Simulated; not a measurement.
Theory: DFT PBE, scalar-relativistic, plane waves, PAW. All cells share a 420 eV cutoff and Γ-centred k meshes spaced about 0.3 Å⁻¹ or finer (0.25 for metals, 2π included). No spin polarisation.

This relaxed SiMo₅ cell comes from a structure search over trial cells.

```
CELL_PARAMETERS angstrom
4.42662 0.00000 0.00000
-2.21331 3.83356 0.00000
0.00000 0.00000 5.36594
ATOMIC_POSITIONS crystal
Si 0.00000 0.00000 0.00000
Mo 0.66667 0.33333 0.83102
Mo 0.33333 0.66667 0.67147
Mo 0.33333 0.66667 0.16898
Mo 0.66667 0.33333 0.32853
Mo 0.00000 0.00000 0.50000
```

Question: Is it a true minimum?

Answer: As far as tested, yes. The phonons on a 2×2×1 q mesh of the computed 6-atom cell show no imaginary mode. (Phonon run: 12×12×6 k mesh, Gaussian smearing of 0.10 eV.) After random moves of the atoms it relaxes back. The optical modes at Γ run from 161 to 305 cm⁻¹. Si is surrounded by 8 Mo at 2.68–2.71 Å and 6 Mo at 3.10 Å; Mo on a site of symmetry 3m has 5 Mo at 2.67–2.70 Å, 3 Si at 2.71 Å and 6 Mo at 3.11–3.13 Å; around Mo on a second site of symmetry 3m lie 8 Mo at 2.67–2.72 Å, 3 Si at 3.10 Å and 3 Mo at 3.15 Å; Mo on a site of symmetry -3m is surrounded by 2 Si at 2.68 Å, 6 Mo at 2.72 Å and 6 Mo at 3.11 Å.

Phonons of metals hang on the k mesh and the smearing.

Wall time of the runs, where recorded: PBE cell relaxation (6 atoms), 2.4 min on one thread; PBE phonon run, 12 min on 3 threads. They ran on Intel Xeon at 2.7 GHz. Launch command of the longer: `dft run input.yaml --threads 3 --pin off --max-ram 7680MiB --backend cpu --events-out ev --progress --plain --runs-dir out`. Each time covers all that its run computed. The hosts were shared, and the program was a development build.
